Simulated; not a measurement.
**NaHg: further runs on a relaxed guess**

The task, for NaHg: compute bands, density of states and charges, tighten the relaxation, test it by its phonons and repeat the electronic structure at other levels of theory.

Method: DFT PBE, scalar-relativistic, plane waves, PAW, unless a step names another level.

**1. The system as given**

It takes space group Cmcm (No. 63, orthorhombic). The conventional cell has a = 3.649 Å, b = 11.982 Å, c = 5.032 Å, α = 90.00°, β = 90.00°, γ = 90.00°. Around Na (site symmetry m2m) lie 7 Hg at 3.22 to 3.32 Å and 2 Na at 3.65 Å. Around Hg (site symmetry m2m) lie 2 Hg at 3.10 Å and 7 Na at 3.22 to 3.32 Å.

Coordinates:

```
CELL_PARAMETERS angstrom
1.82432 -5.99123 0.00000
1.82432 5.99123 0.00000
0.00000 0.00000 5.03208
ATOMIC_POSITIONS crystal
Na 0.34410 0.65590 0.75000
Na 0.65590 0.34410 0.25000
Hg 0.07523 0.92477 0.75000
Hg 0.92477 0.07523 0.25000
```

It is the end of an earlier relaxation with the same method, from a database cell with other species swapped in; it needn't be the stable form of this composition. At a tolerance of 0.05 Å it has space group Cmcm (No. 63); it has 27.50 Å³/atom, an uncorrected energy of -0.25 eV/atom over the elements.

**2. Static run: bands, density of states and charges**

Contents of input.yaml:

```yaml
crystal:
  lattice:
    - [1.8243200525, -5.991226011, 0.0]
    - [1.8243200525, 5.991226011, 0.0]
    - [0.0, 0.0, 5.0320833353]
  atoms:
    - { symbol: Na, position: [0.3440999558, 0.6559000442, 0.75] }
    - { symbol: Na, position: [0.6559000442, 0.3440999558, 0.25] }
    - { symbol: Hg, position: [0.0752261401, 0.9247738599, 0.75] }
    - { symbol: Hg, position: [0.9247738599, 0.0752261401, 0.25] }
basis:
  ecutwfc: 420
kpoints:
  mp_grid: { grid: [14, 14, 10] }
  band_path:
    path:
      - [[0.0, 0.0, 0.0], [-0.5, 0.5, 0.0], [-0.27317985, 0.72682015, 0.0]]
      - [[0.27317985, 0.27317985, 0.0], [0.0, 0.0, 0.0], [0.0, 0.0, 0.5], [0.27317985, 0.27317985, 0.5]]
      - [[-0.27317985, 0.72682015, 0.5], [-0.5, 0.5, 0.5], [-0.5, 0.5, 0.0]]
      - [[0.0, 0.0, 0.0], [0.0, 0.5, 0.0], [0.0, 0.5, 0.5], [0.0, 0.0, 0.5], [-0.5, 0.5, 0.5]]
    npoints: 14
hamiltonian:
  xc: pbe
scf:
  occupations: { method: gaussian, width: 0.1 }
  n_extra_bands: 10
output:
  forces: true
  stress: true
  eigenvalues: true
  populations: true
  dos: { projected: true, de: 0.02, nscf_kmesh: { grid: [17, 17, 12] } }
  bader: true
  write_density: true
  write_potential: true
  elf: true
  volumetric_format: npy
```

Run with:

```sh
dft run input.yaml --threads 1 --pin off --max-ram 2560MiB --backend cpu --events-out ev --progress --plain --runs-dir out
```

Standard output:

```text
Warning: RAYON_NUM_THREADS=1 ignored (pool sized by the plan → 1); use --threads N
scf.n_extra_bands = 10 over 29 filled bands (N_el = 58.0): the run solves 39 bands
Engine: dft, x86_64-unknown-linux-gnu
Pseudopotentials: kind: paw
Pseudopotential: Na, paw, valence charge 9, recommended cutoff 420 eV (normal), Na.paw
Pseudopotential: Hg, paw, valence charge 20, recommended cutoff 420 eV (normal), Hg.paw
Functional definition: PBE
  parameter kappa = 0.804
  parameter beta = 0.06672455060314922
  exchange = pbe_x(kappa = kappa, mu = beta*pi^2/3)
  correlation = pbe_c(beta = beta)
Crystal: 4 atoms, lattice volume = 110.000 Å³
Basis set: ecut = 420 eV, 2163 PW (Γ), exchange–correlation on 90×90×72 points (8 copies of the dense FFT grid, shifted against one another)
Bands: 39, of which v1, the nominal top of the filled ones, is band 29 counted from 1 (28 counted from 0)
Symmetry: 8 space group operations
Space group: Cmcm (ITA 63), of the structure as read, at distance tolerance 4.8e-5 Å
k-points: 342 of 1960
Non-local potential: Na, projectors of the file, l = 0: 3, l = 1: 2, l = 2: 1
Non-local potential: Hg, projectors of the file, l = 0: 3, l = 1: 2, l = 2: 2, l = 3: 1
PAW form: soft (Blöchl's): semilocal exchange-correlation on the pseudo side does not see the compensation charge
PAW one-centre angular grid: Na, 110 points (default); XC on 64 Gauss nodes
PAW one-centre angular grid: Hg, 590 points (default); XC on 64 Gauss nodes
Initial density: superposition of atomic densities (neutral atoms: chi_scale 0, normalization atom), corrected by the library's trained network
Initial wavefunctions: pseudopotential atomic-orbital guess
Functional: x = pbe(κ = 0.804, μ = 0.2195149727645171), c = pbe(β = 0.06672455060314922)
SCF iter   1: F=—  HF=-30600.735644 eV  |F-HF|=—  |Δ(HF+E_count)|=         —  Δρ=1.23e-3  dr2=7.66e-3  ethr=1.77e-3  ⟨swp⟩=6.8  Hψ=54033  notcnv=0  defer=480
preconditioner: auto → Kerker (q_TF=auto, 2.452 Å⁻¹)  [metal: Δε(μ)=0.005 eV  Ē_g=11.506 eV  σ=0.100 eV  W_gap=0.03  n_scr=30 (ndim 8)  ℏωp=18.1 eV  f_vac=0.010  D(μ)=1.49/eV (n_scr^D=4)]
SCF iter   2: F=—  HF=-30600.736095 eV  |F-HF|=—  |Δ(HF+E_count)|=   4.50e-4  Δρ=9.23e-4  dr2=5.08e-3  ethr=1.32e-5  ⟨swp⟩=1.8  Hψ=16568  notcnv=0  defer=594
SCF iter   3: F=—  HF=-30600.735143 eV  |F-HF|=—  |Δ(HF+E_count)|=   9.52e-4  Δρ=3.99e-4  dr2=1.07e-3  ethr=8.76e-6  ⟨swp⟩=1.6  Hψ=12311  notcnv=0  defer=594
SCF iter   4: F=—  HF=-30600.734892 eV  |F-HF|=—  |Δ(HF+E_count)|=   2.51e-4  Δρ=1.39e-4  dr2=3.75e-5  ethr=1.84e-6  ⟨swp⟩=2.5  Hψ=15734  notcnv=0  defer=594
SCF iter   5: F=—  HF=-30600.734891 eV  |F-HF|=—  |Δ(HF+E_count)|=   1.26e-6  Δρ=4.68e-5  dr2=3.79e-6  ethr=6.46e-8  ⟨swp⟩=2.1  Hψ=16658  notcnv=0  defer=594
SCF iter   6: F=—  HF=-30600.734891 eV  |F-HF|=—  |Δ(HF+E_count)|=   5.07e-7  Δρ=1.67e-5  dr2=4.25e-7  ethr=6.54e-9  ⟨swp⟩=2.1  Hψ=18681  notcnv=0  defer=594
SCF iter   7: F=-30600.734892 eV  HF=-30600.734892 eV  |F-HF|=9.31e-9  |Δ(HF+E_count)|=   1.65e-7  Δρ=5.86e-6  dr2=5.41e-8  ethr=1.72e-10  ⟨swp⟩=14.1  Hψ=96297  notcnv=0
SCF 1 converged in 7 iterations: F = -30600.734892 eV  dr2 = 5.41e-8
NSCF: frozen V_eff on 158 k-points
NSCF: frozen V_eff on 567 k-points
SCF converged after 7 iterations
Free energy (F): -30600.734892 eV
Harris-Foulkes:  -30600.734892 eV  (|F-HF|=9.31e-9)
Internal energy: -30600.727406 eV  (E = F + TS)
E sigma→0 (E₀):  -30600.731149 eV
Entropy (-TS):   -0.007485 eV (-1.871 meV/atom)
Fermi energy:    7.740980 eV
--- Per-component energies (eV) ---
  E_band       = -1439.845607
  E_kinetic    = 1450.291543
  E_local      = -9158.207517  (includes V_loc(G=0)·N_el)
  E_nonlocal   = 373.166620
  E_hartree    = 3742.460755
  E_xc         = -519.420250
  E_vxc        = -625.425047  (∫ρ·V_xc dr)
  E_paw        = -20415.411836  (= ΣΔE_a)
  E_vpaw       = -964.584686  (= ΣTr[D̂ρ^β])
  E_aug_tail   = 0.001787  (compensation charges beyond the density's cutoff)
  E_ewald      = -6073.608509
  E_smearing   = -0.007485  (= −TS)
  E_closure    = -0.000000  (closes the sum)
  Σ components = -30600.734892   (vs F -30600.734892, Δ=0.00e0)
--- Forces (eV/Å), atoms counted from 1 ---
  atom   1  Na     0.00000000     0.00409839     0.00000000
  atom   2  Na     0.00000000    -0.00409839     0.00000000
  atom   3  Hg     0.00000000    -0.00591353     0.00000000
  atom   4  Hg     0.00000000     0.00591353     0.00000000
  max |Σ_I F_I| component: 0.00e0 eV/Å
--- Stress (GPa, compression-positive) ---
        0.011931       0.000000       0.000000
        0.000000       0.029724       0.000000
        0.000000       0.000000       0.038342
  P = ⅓ Tr σ = 0.0267 GPa (0.267 kbar)
--- Band table (eV; the first three rows and the last of 342) ---
  k-point 0: bands = ["-107.4142", "-107.4135", "-55.8635", "-55.8590", "-55.8498", "-55.8433", "-55.8264", "-55.8240", "-44.9083", "-44.9074", "-16.8338", "-16.8331", "-16.8281", "-16.8238", "-16.8230", "-16.8221", "0.2015", "0.2307", "0.3142", "0.6393", "0.6437", "0.6768", "0.8087", "0.9571", "1.0625", "1.0720", "1.1389", "4.7192", "7.0806", "7.9820", "10.0347", "12.7585", "13.0889", "13.3538", "13.4854", "13.8912", "15.5137", "16.4752", "16.5953"]
  k-point 1: bands = ["-107.4142", "-107.4135", "-55.8634", "-55.8592", "-55.8496", "-55.8434", "-55.8263", "-55.8241", "-44.9083", "-44.9074", "-16.8339", "-16.8331", "-16.8280", "-16.8239", "-16.8230", "-16.8222", "0.1756", "0.2415", "0.3641", "0.6398", "0.6525", "0.6751", "0.8001", "0.9644", "1.0555", "1.0741", "1.1655", "4.6209", "7.1448", "7.6870", "10.5413", "11.8568", "12.4294", "13.5509", "14.3448", "14.6919", "15.5154", "16.4961", "16.6483"]
  k-point 2: bands = ["-107.4142", "-107.4136", "-55.8633", "-55.8597", "-55.8489", "-55.8437", "-55.8262", "-55.8243", "-44.9082", "-44.9075", "-16.8341", "-16.8331", "-16.8277", "-16.8242", "-16.8228", "-16.8226", "0.1510", "0.2641", "0.4514", "0.6465", "0.6479", "0.6722", "0.7776", "0.9837", "1.0596", "1.0778", "1.2651", "4.2947", "7.3300", "7.3388", "10.8283", "11.0320", "12.1893", "13.7427", "15.5030", "15.6289", "15.8474", "16.5563", "16.8311"]
  k-point 341: bands = ["-107.4139", "-107.4139", "-55.8620", "-55.8620", "-55.8458", "-55.8458", "-55.8252", "-55.8252", "-44.9078", "-44.9078", "-16.8359", "-16.8359", "-16.8260", "-16.8260", "-16.8215", "-16.8215", "0.2243", "0.2243", "0.5383", "0.5383", "0.7005", "0.7005", "0.8701", "0.8701", "1.0508", "1.0508", "2.8357", "2.8357", "5.9495", "5.9495", "13.6907", "13.6907", "13.9868", "13.9868", "14.7040", "14.7040", "16.3268", "16.3268", "17.6396"]
--- Löwdin populations: 4 sites ---
  site symbol       q [e]
     0     Na      8.9806
     1     Na      8.9806
     2     Hg     19.6786
     3     Hg     19.6786
  spilling = 0.011751 (of n_electrons = 58.000000)
--- Bader charges: 4 sites ---
  site symbol  charge [e]  shift [e]
     0     Na      0.7466     0.0000
     1     Na      0.7466     0.0000
     2     Hg     -0.7466     0.0000
     3     Hg     -0.7466     0.0000
  estimated error of the sums over rays = 3.9e-4 e
```

Wall time 63 s (1 thread of AMD EPYC 9R45 (Zen 5), shared host); peak memory 1.7 GiB.

Site by site:

| atom | Löwdin electrons | Bader charge (e) | Bader volume (Å³) |
| --- | --- | --- | --- |
| Na1 | 8.98 | +0.75 | 11.8 |
| Na2 | 8.98 | +0.75 | 11.8 |
| Hg3 | 19.68 | -0.75 | 43.2 |
| Hg4 | 19.68 | -0.75 | 43.2 |

The Löwdin counts miss 0.68 of the 58 electrons, which the atomic orbitals do not span, so they are no charges.

From bands.tsv, the levels nearest the Fermi level at the path's corners, in eV from the Fermi level:

```tsv
point	band 26	band 27	band 28	band 29	band 30	band 31	band 32	band 33
Γ	-6.67	-6.60	-3.02	-0.66	0.24	2.29	5.02	5.35
Y	-6.65	-6.40	-4.40	0.78	1.11	2.14	2.97	4.92
C0	-6.48	-4.53	-2.22	-1.46	1.62	2.29	2.65	3.33
Σ0	-6.48	-4.53	-2.22	-1.46	1.62	2.29	2.65	3.33
Γ	-6.67	-6.60	-3.02	-0.66	0.24	2.29	5.02	5.35
Z	-6.68	-5.26	-5.26	0.08	0.08	1.52	1.52	7.11
A0	-6.49	-3.30	-3.30	-0.04	-0.04	0.59	0.59	4.57
E0	-6.49	-3.30	-3.30	-0.04	-0.04	0.59	0.59	4.57
T	-6.69	-4.91	-4.91	-1.79	-1.79	5.95	5.95	6.25
Y	-6.65	-6.40	-4.40	0.78	1.11	2.14	2.97	4.92
Γ	-6.67	-6.60	-3.02	-0.66	0.24	2.29	5.02	5.35
S	-6.47	-4.48	-2.12	-1.21	0.74	2.25	3.07	3.18
R	-6.48	-3.25	-3.25	-0.14	-0.14	0.99	0.99	3.46
Z	-6.68	-5.26	-5.26	0.08	0.08	1.52	1.52	7.11
T	-6.69	-4.91	-4.91	-1.79	-1.79	5.95	5.95	6.25
```

Counts of states by energy window (eV from the Fermi level), total and by projection:

```
from  to  total  Na 3s  Hg 6s  Hg 5d
  -7  -6   9.67   0.15   0.33   9.18
  -6  -5   0.78   0.17   0.49   0.11
  -5  -4   1.09   0.14   0.82   0.10
  -4  -3   0.99   0.13   0.79   0.04
  -3  -2   0.61   0.09   0.48   0.01
  -2  -1   0.60   0.41   0.09   0.01
  -1   0   1.41   0.75   0.15   0.01
   0   1   1.78   0.48   0.12   0.01
   1   2   1.59   0.28   0.10   0.01
   2   3   1.59   0.26   0.13   0.01
   3   4   1.84   0.23   0.08   0.01
   4   5   1.90   0.22   0.05   0.00
   5   6   2.21   0.20   0.03   0.00
```

Below -7 eV lie 43 or so more states.

Axes a, b and c in the maps are those of this run's conventional cell (a, b, c = 3.649, 11.982, 5.032 Å).

Density in a lattice plane of the grid's cell (edges 11.98 and 5.03 Å, at 0.000 of the third edge), which holds Na and Hg.

Values in e/Å³, 6 rows by 12 columns:
```
0.81 0.06 0.03 0.02 0.04 0.07 0.05 0.14 7.06 0.06 0.40 9.68
0.81 0.06 0.03 0.02 0.04 0.07 0.05 0.14 7.06 0.06 0.40 9.68
0.20 0.28 0.09 0.03 0.05 0.04 0.04 0.04 0.05 0.03 0.09 0.28
0.81 9.68 0.40 0.06 7.06 0.14 0.05 0.07 0.04 0.02 0.03 0.06
0.81 9.68 0.40 0.06 7.06 0.14 0.05 0.07 0.04 0.02 0.03 0.06
0.20 0.28 0.09 0.03 0.05 0.04 0.04 0.04 0.05 0.03 0.09 0.28
```
Columns run along the first of these edges and rows up along the second, over one cell in 12 and 6 even steps from the bottom left corner. Atoms in the plane (fractional): Na at (0.66, 0.75), Na at (0.34, 0.25), Hg at (0.92, 0.75), Hg at (0.08, 0.25).

ELF in the same plane.

Values, 6 rows by 12 columns:
```
0.36 0.20 0.19 0.18 0.15 0.13 0.12 0.10 0.56 0.04 0.35 0.56
0.36 0.20 0.19 0.18 0.15 0.13 0.12 0.10 0.56 0.04 0.35 0.56
0.20 0.31 0.36 0.15 0.03 0.08 0.10 0.08 0.03 0.15 0.36 0.31
0.36 0.56 0.35 0.04 0.56 0.10 0.12 0.13 0.15 0.18 0.19 0.20
0.36 0.56 0.35 0.04 0.56 0.10 0.12 0.13 0.15 0.18 0.19 0.20
0.20 0.31 0.36 0.15 0.03 0.08 0.10 0.08 0.03 0.15 0.36 0.31
```
Columns run along the first of these edges and rows up along the second, over one cell in 12 and 6 even steps from the bottom left corner. Atoms in the plane (fractional): Na at (0.66, 0.75), Na at (0.34, 0.25), Hg at (0.92, 0.75), Hg at (0.08, 0.25).

Both are smooth fields of the valence electrons: close to the nuclei they are not physical.

**3. Changing settings: xc_grid 2, occupations.method methfessel_paxton, mixing.algorithm anderson, mixing.beta 0.1**

Contents of input.yaml:

```yaml
crystal:
  lattice:
    - [1.8243200525, -5.991226011, 0.0]
    - [1.8243200525, 5.991226011, 0.0]
    - [0.0, 0.0, 5.0320833353]
  atoms:
    - { symbol: Na, position: [0.3440999558, 0.6559000442, 0.75] }
    - { symbol: Na, position: [0.6559000442, 0.3440999558, 0.25] }
    - { symbol: Hg, position: [0.0752261401, 0.9247738599, 0.75] }
    - { symbol: Hg, position: [0.9247738599, 0.0752261401, 0.25] }
basis:
  ecutwfc: 420
  xc_grid: 2
kpoints:
  mp_grid: { grid: [14, 14, 10] }
hamiltonian:
  xc: pbe
scf:
  occupations: { method: methfessel_paxton, width: 0.1 }
  mixing: { algorithm: anderson, beta: 0.1 }
output:
  forces: true
  eigenvalues: true
  stress: true
```

Run with:

```sh
dft run input.yaml --threads 1 --pin off --max-ram 2560MiB --backend cpu --events-out ev --progress --plain --runs-dir out
```

Standard output (excerpt; [...] marks lines left out):

```text
Warning: RAYON_NUM_THREADS=1 ignored (pool sized by the plan → 1); use --threads N
[...]
Pseudopotentials: kind: paw
Pseudopotential: Na, paw, valence charge 9, recommended cutoff 420 eV (normal), Na.paw
Pseudopotential: Hg, paw, valence charge 20, recommended cutoff 420 eV (normal), Hg.paw
Functional definition: PBE
[...]
Crystal: 4 atoms, lattice volume = 110.000 Å³
[...]
--- Forces (eV/Å), atoms counted from 1 ---
  atom   1  Na     0.00000000     0.00361145     0.00000000
  atom   2  Na     0.00000000    -0.00361145     0.00000000
  atom   3  Hg     0.00000000    -0.00582069     0.00000000
  atom   4  Hg     0.00000000     0.00582069     0.00000000
[...]
--- Stress (GPa, compression-positive) ---
        0.014018       0.000000       0.000000
        0.000000       0.026645       0.000000
        0.000000       0.000000       0.032579
  P = ⅓ Tr σ = 0.0244 GPa (0.244 kbar)
--- Band table (eV; the first three rows and the last of 342) ---
[...]
```

Wall time 19 s (1 thread of AMD EPYC 9R45 (Zen 5), shared host); peak memory 1.1 GiB.

| run | ending | energy change | pressure (GPa) | gap (eV) | force (eV/Å) | cycles | time |
| --- | --- | --- | --- | --- | --- | --- | --- |
| step 2 | converged | 0 | 0.0 | 0.00 | 0.01 | 7 | 63 s |
| variant | converged | 0.0 meV/atom (σ→0) | 0.0 | 0.00 | 0.01 | 10 | 19 s |

Changing the smearing and mixing leaves the energy as it was (0.0 meV/atom).

[end of part 1 of 3]
